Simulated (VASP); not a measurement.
# Nb (Pm-3m) in VASP: a series of runs

One crystal, Nb, is run at these levels: PBE; tasks: electric field gradients.

Program: VASP 6.6.1. These are calculated values, not measurements. Logs are shortened: lines on timing, memory, paths and dates and some standing lists are left out, and cuts for length are marked.

### 1 The structure

The structure is cubic, space group Pm-3m (No. 221). Conventional cell: a = 2.717 Å, b = 2.717 Å, c = 2.717 Å, α = 90.00°, β = 90.00°, γ = 90.00°. Nb (site symmetry m-3m) has 6 Nb at 2.72 Å as nearest neighbours.

This isn't the form of Nb at room conditions, which is bcc.

### 2 Electric field gradients, PBE

Input file INCAR:

```
SYSTEM = Nb
  PREC = Accurate
  ENCUT = 520
  EDIFF = 1E-8
  ISMEAR = -1
  SIGMA = 0.03
  LREAL = .False.
  LASPH = .True.
  NELM = 100
  ALGO = Fast
  ISIF = 2
  LWAVE = .False.
  LCHARG = .False.
  GGA = PE
  LEFG = .True.
  NBANDS = 12
```

Input file KPOINTS:

```
regular mesh
0
Gamma
  13 13 13
  0 0 0
```

Input file POSCAR:

```
Nb
1.0
    2.7167583790      0.0000000000      0.0000000000
    0.0000000000      2.7167583790      0.0000000000
    0.0000000000      0.0000000000      2.7167583790
Nb
1
Direct
    0.0000000000      0.0000000000      0.0000000000
```

Potentials or basis: VASP PAW PBE potentials, release 64 (Nb_sv).

Run with:

```
$ cat potpaw_PBE.64/Nb_sv/POTCAR > POTCAR
$ mpirun -np 1 vasp_std > vasp.out
```

OUTCAR:

```text
SYSTEM = Nb
   PREC = Accurate
   ENCUT = 520
   EDIFF = 1E-8
   ISMEAR = -1
   LREAL = .False.
   LASPH = .True.
   NELM = 100
   ISIF = 2
   GGA = PE

 ion  position               nearest neighbor table
   1  0.000  0.000  0.000-

  LATTYP: Found a simple cubic cell.
 ALAT       =     2.7167583790

  Lattice vectors:

 A1 = (   2.7167583790,   0.0000000000,   0.0000000000)
 A2 = (   0.0000000000,   2.7167583790,   0.0000000000)
 A3 = (   0.0000000000,   0.0000000000,   2.7167583790)

Analysis of symmetry for initial positions (statically):
=====================================================================
 Subroutine PRICEL returns:
 Original cell was already a primitive cell.

 Routine SETGRP: Setting up the symmetry group for a
 simple cubic supercell.

 Subroutine GETGRP returns: Found 48 space group operations
 (whereof 48 operations were pure point group operations)
 out of a pool of 48 trial point group operations.

The static configuration has the point symmetry O_h .

Analysis of symmetry for dynamics (positions and initial velocities):
=====================================================================
 Subroutine PRICEL returns:
 Original cell was already a primitive cell.

 Routine SETGRP: Setting up the symmetry group for a
 simple cubic supercell.

 Subroutine GETGRP returns: Found 48 space group operations
 (whereof 48 operations were pure point group operations)
 out of a pool of 48 trial point group operations.

The dynamic configuration has the point symmetry O_h .

 Subroutine INISYM returns: Found 48 space group operations
 (whereof 48 operations are pure point group operations),
 and found     1 'primitive' translations

----------------------------------------------------------------------------------------

                                     Primitive cell

  volume of cell :      20.0518

  direct lattice vectors                    reciprocal lattice vectors
     2.716758379  0.000000000  0.000000000     0.368085733  0.000000000  0.000000000
     0.000000000  2.716758379  0.000000000     0.000000000  0.368085733  0.000000000
     0.000000000  0.000000000  2.716758379     0.000000000  0.000000000  0.368085733

  length of vectors
     2.716758379  2.716758379  2.716758379     0.368085733  0.368085733  0.368085733

  position of ions in fractional coordinates (direct lattice)
     0.000000000  0.000000000  0.000000000

  ion indices of the primitive-cell ions
   primitive index   ion index
                 1           1

----------------------------------------------------------------------------------------

 KPOINTS: regular mesh

Automatic generation of k-mesh.
 Grid dimensions read from file:
 generate k-points for:   13   13   13

 Generating k-lattice:

  Cartesian coordinates                     Fractional coordinates (reciprocal lattice)
     0.028314287  0.000000000  0.000000000     0.076923077  0.000000000  0.000000000
     0.000000000  0.028314287  0.000000000     0.000000000  0.076923077  0.000000000
     0.000000000  0.000000000  0.028314287     0.000000000  0.000000000  0.076923077

  Length of vectors
     0.028314287  0.028314287  0.028314287

  Shift w.r.t. Gamma in fractional coordinates (k-lattice)
     0.000000000  0.000000000  0.000000000

 Subroutine IBZKPT returns following result:
 ===========================================

 Found     84 irreducible k-points:

 Following reciprocal coordinates:
            Coordinates               Weight
  0.000000  0.000000  0.000000      1.000000
  0.076923  0.000000  0.000000      6.000000
  0.153846  0.000000  0.000000      6.000000
  0.230769  0.000000  0.000000      6.000000
  0.307692  0.000000  0.000000      6.000000
  0.384615  0.000000  0.000000      6.000000
[... 16 lines left out ...]
  0.307692  0.307692  0.000000     12.000000
  0.384615  0.307692  0.000000     24.000000
 [... further k-points ...]
   k-points           NKPTS =     84   k-points in BZ     NKDIM =     84   number of bands    NBANDS=     12
   number of dos      NEDOS =    301   number of ions     NIONS =      1
   total plane-waves  NPLWV =   8000
   dimension x,y,z NGX =    20 NGY =   20 NGZ =   20
   dimension x,y,z NGXF=    40 NGYF=   40 NGZF=   40
   ions per type =               1
   NGX,Y,Z   is equivalent  to a cutoff of  12.24, 12.24, 12.24 a.u.
   NGXF,Y,Z  is equivalent  to a cutoff of  24.48, 24.48, 24.48 a.u.
 SYSTEM =  Nb
   PREC   = accura    normal or accurate (medium, high low for compatibility)
   ISTART =      0    job   : 0-new  1-cont  2-samecut
   ICHARG =      2    charge: 1-file 2-atom 10-const
   ISPIN  =      1    spin polarized calculation?
   LNONCOLLINEAR =      F non collinear calculations
   LSORBIT =      F    spin-orbit coupling
   LASPH  =      T    aspherical Exc in radial PAW
   ENCUT  =  520.0 eV  38.22 Ry    6.18 a.u.   5.05  5.05  5.05*2*pi/ulx,y,z
   NELM   =    100;   NELMIN=  2; NELMDL= -5     # of ELM steps
   EDIFF  = 0.1E-07   stopping-criterion for ELM
   LREAL  =      F    real-space projection
   EDIFFG = 0.1E-06   stopping-criterion for IOM
   NSW    =      0    number of steps for IOM
   IBRION =     -1    ionic relax: 0-MD 1-quasi-New 2-CG
   NFREE  =      0    steps in history (QN), initial steepest desc. (CG)
   ISIF   =      2    stress and relaxation
   ISYM   =      2    0-nonsym 1-usesym 2-fastsym
   POTIM  = 0.5000    time-step for ionic-motion
   TEBEG  =    0.0;   TEEND  =   0.0 temperature during run
   PSTRESS=    0.0 pullay stress
   NELECT =      13.0000    total number of electrons
   NUPDOWN=      -1.0000    fix difference up-down
   EMIN   =  10.00;   EMAX   =-10.00  energy-range for DOS
   EFERMI =   0.00;   METHOD = LEGACY
   ISMEAR =    -1;   SIGMA  =   0.03  broadening in eV -4-tet -1-fermi 0-gaus
   EFERMI_NEDOS =   21; number of points for ismear=-14 and -15
   IALGO  =     68    algorithm
   IMIX   =      4    mixing-type and parameters
     AMIX     =   0.40;   BMIX     =  1.00
     AMIX_MAG =   1.60;   BMIX_MAG =  1.00
  volume/ion in A,a.u.               =      20.05       135.32
  Fermi-wavevector in a.u.,A,eV,Ry     =   1.416897  2.677547 27.315015  2.007597
  Thomas-Fermi vector in A             =   2.538184
   LORBIT       =      0    0 simple, 1 ext, 2 COOP (PROOUT), +10 PAW based schemes
   GGA     = PE    functional components
   LHFCALC =     F    Hartree Fock is set to
   AEXX    =    0.0000 exact exchange contribution
   IVDW    =     0    specifies the selected vdW correction
   LEPSILON=     F    determine dielectric tensor
   LRPA    =     F    only Hartree local field effects (RPA)
 non-spin polarized calculation
 RMM-DIIS sequential band-by-band and
  energy-cutoff  :      520.00
  volume of cell :       20.05
 maximum number of plane-waves:       552
   NGX = 11   NGY = 11   NGZ = 11

 number of electron      12.9999998 magnetization

 Free energy of the ion-electron system (eV)
  ---------------------------------------------------
  ext. energy  EPLUGINS =         0.00000000
  ---------------------------------------------------
  free energy    TOTEN  =        -9.24265295 eV

  energy without entropy =       -9.24019428  energy(sigma->0) =       -9.24142361

 E-fermi :   9.8477     XC(G=0): -11.8377

 val. band max:        9.8370234445   @ k =   0.3846   0.0769   0.0000
 cond. band min:       9.8882587318   @ k =   0.3846   0.3077   0.2308
 fundamental gap:      0.0512352873
 Fermi energy:         9.8476969866

 k-point     1 :       0.0000    0.0000    0.0000
  band No.  band energies     occupation
      1     -44.8436      2.00000
      2     -20.1260      2.00000
      3     -20.1260      2.00000
      4     -20.1260      2.00000
      5       4.2354      2.00000
      6       7.0458      2.00000
      7       7.0458      2.00000
      8      14.9368      0.00000
      9      14.9368      0.00000
     10      14.9368      0.00000
     11      24.4706      0.00000
     12      24.4706      0.00000

 k-point     2 :       0.0769    0.0000    0.0000
  band No.  band energies     occupation
      1     -44.8330      2.00000
      2     -20.2161      2.00000
      3     -20.1184      2.00000
      4     -20.1184      2.00000
      5       4.4052      2.00000
      6       7.0912      2.00000
      7       7.2347      2.00000
      8      14.6721      0.00000
      9      14.6721      0.00000
     10      14.9552      0.00000
     11      23.6442      0.00000
     12      24.8307      0.00000
[... 316 lines left out ...]
 k-point    24 :       0.3846    0.3077    0.0000
  band No.  band energies     occupation
      1     -44.5570      2.00000
      2     -21.2682      2.00000
      3     -20.9659      2.00000
      4     -19.9224      2.00000
      5       6.9219      2.00000
      6       8.2395      2.00000
      7      11.7995      0.00000
      8      12.4296      0.00000
      9      13.0867      0.00000
     10      13.4291      0.00000
     11      19.5008      0.00000
     12      23.7283      0.00000

 [... further k-points ...]
[... 5 lines left out ...]
  --------------------------------------------------------------------------------------
  -------------------------------------------------------------------------------------
  Total       -0.0274949     -0.0274949     -0.0274949     -0.0000000     -0.0000000      0.0000000
  in kB       -2.1968964     -2.1968964     -2.1968964     -0.0000000     -0.0000000      0.0000000
  external PRESSURE =      -2.1968964 kB  Pullay stress =       0.0000000 kB

 VOLUME and BASIS-vectors are now :
 -----------------------------------------------------------------------------
  energy-cutoff  :      520.00
  volume of cell :       20.05
      direct lattice vectors                 reciprocal lattice vectors
     2.716758379  0.000000000  0.000000000     0.368085733  0.000000000  0.000000000
     0.000000000  2.716758379  0.000000000     0.000000000  0.368085733  0.000000000
     0.000000000  0.000000000  2.716758379     0.000000000  0.000000000  0.368085733

 POSITION                                       TOTAL-FORCE (eV/Angst)
 -----------------------------------------------------------------------------------
      0.00000      0.00000      0.00000         0.000000      0.000000      0.000000
 -----------------------------------------------------------------------------------
    total drift:                                0.000000      0.000000      0.000000

  FREE ENERGIE OF THE ION-ELECTRON SYSTEM (eV)
  ---------------------------------------------------
  free  energy   TOTEN  =        -9.2426529474 eV

  energy  without entropy=       -9.2401942807  energy(sigma->0) =       -9.24142361

 Electric field gradients (V/A^2)
---------------------------------------------------------------------
 ion       V_xx      V_yy      V_zz      V_xy      V_xz      V_yz
---------------------------------------------------------------------
   1       0.000     0.000    -0.000     0.000    -0.000    -0.000
---------------------------------------------------------------------

 Electric field gradients after diagonalization (V/A^2)
 (convention: |V_zz| > |V_xx| > |V_yy|)
----------------------------------------------------------------------
 ion       V_xx      V_yy      V_zz     asymmetry (V_yy - V_xx)/ V_zz
----------------------------------------------------------------------
   1       0.000     0.000    -0.000       0.412
----------------------------------------------------------------------

           NMR quadrupolar parameters

 Cq : quadrupolar parameter    Cq=e*Q*V_zz/h
 eta: asymmetry parameters     (V_yy - V_xx)/ V_zz
 Q  : nuclear electric quadrupole moment in mb (millibarn)
----------------------------------------------------------------------
 ion       Cq(MHz)       eta       Q (mb)
----------------------------------------------------------------------
   1      -0.000       0.412       1.000
----------------------------------------------------------------------
```

It took 22 s on 1 thread of Intel Xeon Platinum 8559C (Emerald Rapids), shared host; peak memory 0.13 GiB.

Results:

```
Free energy            : -9.2427 eV
Pressure               : -0.2 GPa
Band gap on the k mesh : none (metal or under the smearing width)
```

Levels at points of the mesh, in eV from the Fermi level:
```csv
k point,band 3,band 4,band 5,band 6,band 7,band 8,band 9,band 10,band 11,band 12
"(0.00, 0.00, 0.00)",-29.97,-29.97,-5.61,-2.80,-2.80,5.09,5.09,5.09,14.62,14.62
```

Electric field gradients, principal values (V/Å²):
| atom | Vxx | Vyy | Vzz |
| --- | --- | --- | --- |
| 1 Nb | 0.000 | 0.000 | 0.000 |

### 3 Electric field gradients, PBE (volume scaled by 0.96, PAW files)

Input file INCAR:

```
  PREC = Accurate
  ENCUT = 520
  EDIFF = 1E-8
  ISMEAR = -1
  SIGMA = 0.03
  LREAL = False
  LASPH = True
  NELM = 100
  ALGO = Fast
  ISIF = 2
  LWAVE = False
  LCHARG = False
  GGA = PE
  LEFG = True
  NBANDS = 12
```

Input file KPOINTS:

```
regular mesh
0
Gamma
  13 13 13
```

Input file POSCAR:

```
Nb
1.0
    2.6800409270      0.0000000000      0.0000000000
    0.0000000000      2.6800409270      0.0000000000
    0.0000000000      0.0000000000      2.6800409270
Nb
1
Direct
    0.0000000000      0.0000000000      0.0000000000
```

Potentials or basis: VASP PAW PBE potentials, release 64 (Nb_sv).

Run with:

```
$ cat potpaw_PBE.64/Nb_sv/POTCAR > POTCAR
$ mpirun -np 1 vasp_std > vasp.out
```

OUTCAR:

```text
PREC = Accurate
   ENCUT = 520
   EDIFF = 1E-8
   ISMEAR = -1
   LREAL = False
   LASPH = True
   NELM = 100
   ISIF = 2
   GGA = PE

 ion  position               nearest neighbor table
   1  0.000  0.000  0.000-

  LATTYP: Found a simple cubic cell.
 ALAT       =     2.6800409270

  Lattice vectors:

 A1 = (   2.6800409270,   0.0000000000,   0.0000000000)
 A2 = (   0.0000000000,   2.6800409270,   0.0000000000)
[... 567 lines left out ...]
 -----------------------------------------------------------------------------------
    total drift:                               -0.000000      0.000000      0.000000

  FREE ENERGIE OF THE ION-ELECTRON SYSTEM (eV)
  ---------------------------------------------------
  free  energy   TOTEN  =        -9.2288364650 eV

  energy  without entropy=       -9.2263189217  energy(sigma->0) =       -9.22757769

 Electric field gradients (V/A^2)
---------------------------------------------------------------------
 ion       V_xx      V_yy      V_zz      V_xy      V_xz      V_yz
---------------------------------------------------------------------
   1      -0.000     0.000    -0.000    -0.000    -0.000    -0.000
---------------------------------------------------------------------

 Electric field gradients after diagonalization (V/A^2)
 (convention: |V_zz| > |V_xx| > |V_yy|)
----------------------------------------------------------------------
 ion       V_xx      V_yy      V_zz     asymmetry (V_yy - V_xx)/ V_zz
----------------------------------------------------------------------
   1      -0.000     0.000    -0.000      -0.673
----------------------------------------------------------------------

           NMR quadrupolar parameters

 Cq : quadrupolar parameter    Cq=e*Q*V_zz/h
 eta: asymmetry parameters     (V_yy - V_xx)/ V_zz
 Q  : nuclear electric quadrupole moment in mb (millibarn)
----------------------------------------------------------------------
 ion       Cq(MHz)       eta       Q (mb)
----------------------------------------------------------------------
   1      -0.000      -0.673       1.000
----------------------------------------------------------------------
```

OSZICAR:

```text
N       E                     dE             d eps       ncg     rms          rms(c)
DAV:   1     0.120185332074E+03    0.12019E+03   -0.72375E+03  2024   0.107E+03
DAV:   2    -0.404624518788E+01   -0.12423E+03   -0.11898E+03  2192   0.385E+02
DAV:   3    -0.911987308948E+01   -0.50736E+01   -0.47874E+01  2860   0.684E+01
[... 27 lines left out ...]
RMM:  31    -0.922883642295E+01   -0.26500E-07   -0.13923E-07  1825   0.178E-03    0.652E-05
RMM:  32    -0.922883643106E+01   -0.81141E-08   -0.10747E-07  1682   0.148E-03    0.606E-05
RMM:  33    -0.922883644895E+01   -0.17890E-07   -0.82360E-08  1446   0.124E-03    0.404E-06
RMM:  34    -0.922883645969E+01   -0.10735E-07   -0.68820E-08  1322   0.109E-03    0.574E-06
RMM:  35    -0.922883646498E+01   -0.52928E-08   -0.52713E-08  1197   0.961E-04
   1 F= -.92288365E+01 E0= -.92275777E+01  d E =-.251754E-02
```

Wall time 31 s (1 thread of Intel Xeon Platinum 8559C (Emerald Rapids), shared host); peak memory 0.13 GiB.

What came out:

```
Free energy            : -9.2288 eV
Pressure               : 5.7 GPa
Band gap on the k mesh : none (metal or under the smearing width)
```

Electric field gradients, principal values (V/Å²):
```csv
atom,Vxx,Vyy,Vzz
1 Nb,0.000,0.000,0.000
```
